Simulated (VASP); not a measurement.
Wanted: the native input for a VASP 6.6.1 run.

```
Task                   : single point
Functional             : PBEsol
Potentials or basis    : VASP PAW PBE potentials, release 64 (Pd, Te)
Cutoff                 : 520 eV
k mesh                 : 5 × 5 × 5
Occupations            : gaussian, width 0.05 eV
Spin                   : collinear spin, ferromagnetic start
Starting moments       : [0.5, 0.0, 0.0] μB
Hubbard terms          : Pd d U = 2 eV
Further INCAR settings : ALGO = Fast; EDIFF = 1e-06
```

The structure of Te2Pd lies in POSCAR:

```
Te2Pd
1.0
    0.0000000000      3.3374898800      3.3374898800
    3.3374898800      0.0000000000      3.3374898800
    3.3374898800      3.3374898800      0.0000000000
Pd Te
1 2
Direct
    0.0000000000      0.0000000000      0.0000000000
    0.2500000000      0.2500000000      0.2500000000
    0.7500000000      0.7500000000      0.7500000000
```

Measurements of this composition are mostly on another form, of space group No. 164.

The input as run:

INCAR

```
SYSTEM = Te2Pd
PREC = Accurate
ENCUT = 520
EDIFF = 1E-6
ISMEAR = 0
SIGMA = 0.05
LREAL = .False.
LASPH = .True.
NELM = 60
ALGO = Fast
ISIF = 2
LWAVE = .False.
LCHARG = .True.
ISPIN = 2
MAGMOM = 0.5 0 0
LORBIT = 11
LMAXMIX = 4
LDAU = .True.
LDAUTYPE = 2
LDAUL = 2 -1
LDAUU = 2 0
LDAUJ = 0 0
LDAUPRINT = 1
GGA = PS
LELF = .True.
LVHAR = .True.
```

KPOINTS

```
Automatic mesh
0
Gamma
  5 5 5
  0 0 0
```

Potentials or basis: VASP PAW PBE potentials, release 64 (Pd, Te).

Launch:

```sh
$ cat potpaw_PBE.64/Pd/POTCAR potpaw_PBE.64/Te/POTCAR > POTCAR
$ mpirun -np 1 vasp_std > vasp.out
```

It gave:

```yaml
Pressure: -1.5 GPa
Band_gap_on_the_k_mesh: none (metal or under the smearing width)
Net_moment: 0.00 μB per cell
Valence_electrons_inside_the_program's_atomic_spheres: Pd 9.56; Te 3.26
```

Caveat: the PAW data sets were made with another functional, which shifts forces and pressure a little; the U is typed as a test and isn't derived for this compound.

It took 24 s on 1 thread of Intel(R) Xeon(R) Platinum 8559C (Emerald Rapids), on a shared host, peak memory 0.23 GiB.
